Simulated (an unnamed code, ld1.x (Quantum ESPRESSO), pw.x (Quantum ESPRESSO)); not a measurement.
# Equation-of-state test of one TM potential (Ce)

```
Element                 : Ce (Z = 58)
Generator               : ld1.x (Quantum ESPRESSO) 7.5
Type                    : norm-conserving Troullier–Martins (Kleinman–Bylander form)
Functional              : LDA (PW92)
Relativity              : scalar-relativistic
Frozen core             : [Xe]
Valence charge          : 4
Reference configuration : 4f0 5d2 6s2 6p0
Partial waves           : 6s (bound): rc 3.05 bohr; 6p (bound, empty): rc 4.10 bohr; 4f (bound, empty): rc 1.30 bohr; 5d (bound): rc 3.15 bohr
Local potential         : the d channel
Core correction         : a·sin(br)/r model core, default radius (core density twice the valence density)
```

Crystal test: bcc Ce in pw.x 7.5, no spin, 13³ k-points, Fermi–Dirac smearing 0.01 Ry, cutoffs 50/200 Ry. The reference is all-electron LAPW (unnamed code) with the same functional, mesh and smearing; V0 and B0 come from Birch–Murnaghan fits to the pressures at five volumes. Errors are pseudo minus all-electron; Δ is the rms difference of the E(V) curves that follow from these fits, minima aligned, over ±6 % about the mean V0. Mesh and smearing are coarse, so the numbers serve the comparison and aren't converged zero-temperature values; the lattice is a test structure that the element need not adopt. Spin polarisation and strong correlation are left out, which matters for this element.

| V (Å³/atom) | P all-electron (GPa) | P pseudo (GPa) |
| --- | --- | --- |
| 22.821 | 2.01 | 24.47 |
| 23.421 | 0.74 | 22.64 |
| 24.022 | -0.36 | 20.92 |
| 24.623 | -1.30 | 19.31 |
| 25.223 | -2.11 | 17.80 |

All-electron: a0 = 3.625 Å (V0 = 23.82 Å³/atom), B0 = 42.3 GPa.

Pseudopotential: mean pressure error (GPa): +21.23. The pressure does not cross zero within the volumes sampled, so no fit is given. The largest radius (4.10 bohr) exceeds half the bond length (2.97 bohr), so the spheres overlap, which is one possible source of error among others. This is a poor potential for the solid. Note: ghost states, extra bound levels that the all-electron valence spectrum of the same l lacks: s at -22.5 eV, p at -3.3 eV. A true bound ghost makes a file unfit for plane-wave use. Atomic configuration tests: 4 of 9 tests not solved or not reliable.

**Question.** At the middle volume, how do free energy and pressure move when the wave cutoff is lowered (ecutrho kept at four times it)?

**Answer.**

```tsv
cutoff (Ry)	shift of F (meV/atom)	shift of P (GPa)
22	+11.9	+0.02
30	+7.0	+0.18
40	+3.6	+0.10
```

Input at the middle volume:

```
&control
  calculation='scf', prefix='x', pseudo_dir='./', outdir='./tmp', tstress=.true., disk_io='none'
/
&system
  ibrav=0, nat=1, ntyp=1, ecutwfc=50, ecutrho=200, nbnd=9,
  occupations='smearing', smearing='fd', degauss=0.01
/
&electrons
  conv_thr=1e-09, mixing_beta=0.4, electron_maxstep=70
/
ATOMIC_SPECIES
Ce 1.0 Ce.UPF
CELL_PARAMETERS angstrom
  -1.81767565 1.81767565 1.81767565
  1.81767565 -1.81767565 1.81767565
  1.81767565 1.81767565 -1.81767565
ATOMIC_POSITIONS crystal
Ce 0.0000 0.0000 0.0000
K_POINTS automatic
13 13 13 0 0 0
```

```bash
pw.x < Ce.scf.in > Ce.scf.out
```

Lines of the output:

```
Message from routine setup:
     using ibrav=0 with symmetry is DISCOURAGED, use correct ibrav instead
     lattice parameter (alat)  =       5.9494  a.u.
     unit-cell volume          =     162.1085 (a.u.)^3
     number of electrons       =         4.00
     number of Kohn-Sham states=            9
     kinetic-energy cutoff     =      50.0000  Ry
     charge density cutoff     =     200.0000  Ry
     scf convergence threshold =      1.0E-09
     Exchange-correlation= PW
     number of k points=    84  Fermi-Dirac smearing, width (Ry)=  0.0100
     iteration #  1     ecut=    50.00 Ry     beta= 0.40
     total energy              =     -10.72471209 Ry
     estimated scf accuracy    <       1.86777568 Ry
     iteration #  2     ecut=    50.00 Ry     beta= 0.40
     total energy              =     -10.39837164 Ry
     estimated scf accuracy    <       0.48351939 Ry
     iteration #  3     ecut=    50.00 Ry     beta= 0.40
     total energy              =     -10.62939126 Ry
     estimated scf accuracy    <       1.34224951 Ry
     iteration #  4     ecut=    50.00 Ry     beta= 0.40
     total energy              =     -10.48434239 Ry
     estimated scf accuracy    <       0.43497858 Ry
     iteration #  5     ecut=    50.00 Ry     beta= 0.40
     total energy              =     -10.61027435 Ry
     estimated scf accuracy    <       0.07719139 Ry
     iteration #  6     ecut=    50.00 Ry     beta= 0.40
     total energy              =     -10.60186461 Ry
     estimated scf accuracy    <       0.05422580 Ry
     iteration #  7     ecut=    50.00 Ry     beta= 0.40
     total energy              =     -10.60123614 Ry
     estimated scf accuracy    <       0.02229449 Ry
     iteration #  8     ecut=    50.00 Ry     beta= 0.40
     total energy              =     -10.60136948 Ry
     estimated scf accuracy    <       0.01463613 Ry
     [... 3 iterations left out ...]
     iteration # 12     ecut=    50.00 Ry     beta= 0.40
     total energy              =     -10.59854459 Ry
     estimated scf accuracy    <       0.00004940 Ry
     iteration # 13     ecut=    50.00 Ry     beta= 0.40
     total energy              =     -10.59852219 Ry
     estimated scf accuracy    <       0.00007758 Ry
     iteration # 14     ecut=    50.00 Ry     beta= 0.40
     total energy              =     -10.59853225 Ry
     estimated scf accuracy    <       0.00000006 Ry
     iteration # 15     ecut=    50.00 Ry     beta= 0.40
     total energy              =     -10.59853353 Ry
     estimated scf accuracy    <       0.00000093 Ry
     iteration # 16     ecut=    50.00 Ry     beta= 0.40
     total energy              =     -10.59853141 Ry
     estimated scf accuracy    <       0.00001450 Ry
     iteration # 17     ecut=    50.00 Ry     beta= 0.40
     total energy              =     -10.59853222 Ry
     estimated scf accuracy    <       0.00000120 Ry
     iteration # 18     ecut=    50.00 Ry     beta= 0.40
     total energy              =     -10.59853214 Ry
     estimated scf accuracy    <       0.00000038 Ry
     iteration # 19     ecut=    50.00 Ry     beta= 0.40
     the Fermi energy is     8.5854 ev
!    total energy              =     -10.59853219 Ry
     estimated scf accuracy    <          1.4E-10 Ry
     smearing contrib. (-TS)   =      -0.01201551 Ry
     The total energy is F=E-TS. E is the sum of the following terms:
     one-electron contribution =       4.60713520 Ry
     hartree contribution      =       0.65925684 Ry
     xc contribution           =      -7.37703166 Ry
     ewald contribution        =      -8.47587707 Ry
     convergence has been achieved in  19 iterations
          total   stress  (Ry/bohr**3)                   (kbar)     P=      209.23
     Message from routine punch:
     Nothing written, as per user request (disk_io='none')
```

The run at the middle volume (84 k-points, 19 iterations) took about 21 s on one core of a shared host (Neoverse-V1, 32 threads, 247 GiB, load 9).
